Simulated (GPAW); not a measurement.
Crystal: YAu2.

```
Y Au
1.0
     4.24998    0.00000    0.00000
     0.00000    4.24998    0.00000
     0.00000    0.00000    4.21099
Y Au
1 2
Cartesian
  0.0000 0.0000 0.0000
  0.0000 2.1250 2.1055
  2.1250 0.0000 2.1055
```

The cell was built by a generator and needn't be a form met in nature.

| Item | Value |
| --- | --- |
| Program | GPAW 26.7.0 |
| Task | relaxation of cell and atoms |
| Functional | LDA |
| Potentials or basis | the program's PAW data sets (release 1.2.1) made for this functional |
| Cutoff | 600 eV |
| Basis | pw |
| k mesh | 6 × 6 × 6 |
| Occupations | fermi-dirac, width 0.05 eV |
| Spin | no spin polarisation |

At the start: pressure -6.2 GPa; volume 25.35 Å³/atom.

Question: Where does the relaxation end?

Answer: Over 7 steps the energy falls by 41.8 meV/atom and the volume is 23.27 Å³/atom (-8.2 %); space group P4/mmm (No. 123, to 0.05 Å).

Step by step:
```tsv
step	energy change (eV)	largest force (eV/Å)	pressure (GPa)	volume (Å³)
1	0.0000	0.0000	-6.16	76.06
2	-0.0374	0.0000	-5.29	75.01
3	-0.1207	0.0000	0.85	69.45
4	-0.1228	0.0000	-0.07	70.13
5	-0.1230	0.0000	-0.05	70.10
6	-0.1256	0.0000	0.04	69.84
7	-0.1255	0.0000	0.00	69.81
```

Final structure:
```
CELL_PARAMETERS angstrom
4.09163 0.00000 0.00000
0.00000 4.09163 0.00000
0.00000 0.00000 4.17013
ATOMIC_POSITIONS crystal
Y 0.00000 0.00000 0.00000
Au 0.00000 0.50000 0.50000
Au 0.50000 0.00000 0.50000
```

Caveat: with these Cu and Au data sets, volumes or pressures lay over 1.5 % or 2 GPa off other programs in two to four cells of ten; the real-space grid changes only in steps as the cell moves.

Time and hardware: the LDA cell relaxation behind this (3 atoms in its input) took 4.5 min (wall time) on one thread of Arm Neoverse V2. The host was shared with other jobs.
